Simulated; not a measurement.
Method: DFT PBE, scalar-relativistic, plane waves, PAW. Settings: cutoff 420 eV, Γ-centred meshes spaced at most about 0.3 Å⁻¹, and about 0.25 Å⁻¹ or finer for metals (2π included), Gaussian smearing. No spin polarisation.

These are static total energies at zero pressure.

Two forms of SnGe5Se6 were relaxed alike.

A.

```
CELL_PARAMETERS angstrom
4.04627 0.00000 0.00000
-2.02314 3.50417 0.00000
0.00000 0.00000 19.89682
ATOMIC_POSITIONS crystal
Sn 0.00000 0.00000 0.00000
Ge 0.66667 0.33333 0.17487
Ge 0.33333 0.66667 0.33730
Ge 0.00000 0.00000 0.50000
Ge 0.66667 0.33333 0.66270
Ge 0.33333 0.66667 0.82513
Se 0.33333 0.66667 0.09379
Se 0.00000 0.00000 0.25599
Se 0.66667 0.33333 0.41863
Se 0.33333 0.66667 0.58137
Se 0.00000 0.00000 0.74401
Se 0.66667 0.33333 0.90621
```

B.

```
CELL_PARAMETERS angstrom
4.04753 0.00000 0.00000
0.00000 5.74142 0.00000
0.00000 0.00000 12.18326
ATOMIC_POSITIONS crystal
Sn 0.00000 0.00000 0.00000
Ge 0.00000 0.00000 0.66203
Ge 0.50000 0.50000 0.82901
Ge 0.50000 0.50000 0.17099
Ge 0.00000 0.00000 0.33797
Ge 0.50000 0.50000 0.50000
Se 0.00000 0.50000 0.00000
Se 0.50000 0.00000 0.17855
Se 0.00000 0.50000 0.33442
Se 0.50000 0.00000 0.50000
Se 0.00000 0.50000 0.66558
Se 0.50000 0.00000 0.82145
```

Question: Which arrangement of the elements on these sites is preferred, and by what margin?

Answer: A is lower, by 6 meV/atom. The two share one framework of sites and differ in which element sits where. A has Sn and Ge ordered on rock salt sites, space group P-3m1 (No. 164), 23.5 Å³/atom and a gap of 0.13 eV on its mesh; B has Sn and Ge ordered on rock salt sites, space group Pmmm (No. 47), 23.6 Å³/atom and no gap. Counting Ge or Se atoms around Sn (for each partner element, those within 1.25 times its shortest distance or 1.15 times the sum of covalent radii, where it is the nearest in units of that sum or under 1.3), A and B both have Sn 6. Both come from invented guesses.

For metals, differences of a few meV/atom aren't resolved. Kohn–Sham gaps at this level usually fall short of measured ones. Cells relaxed within their symmetry can be saddle points.
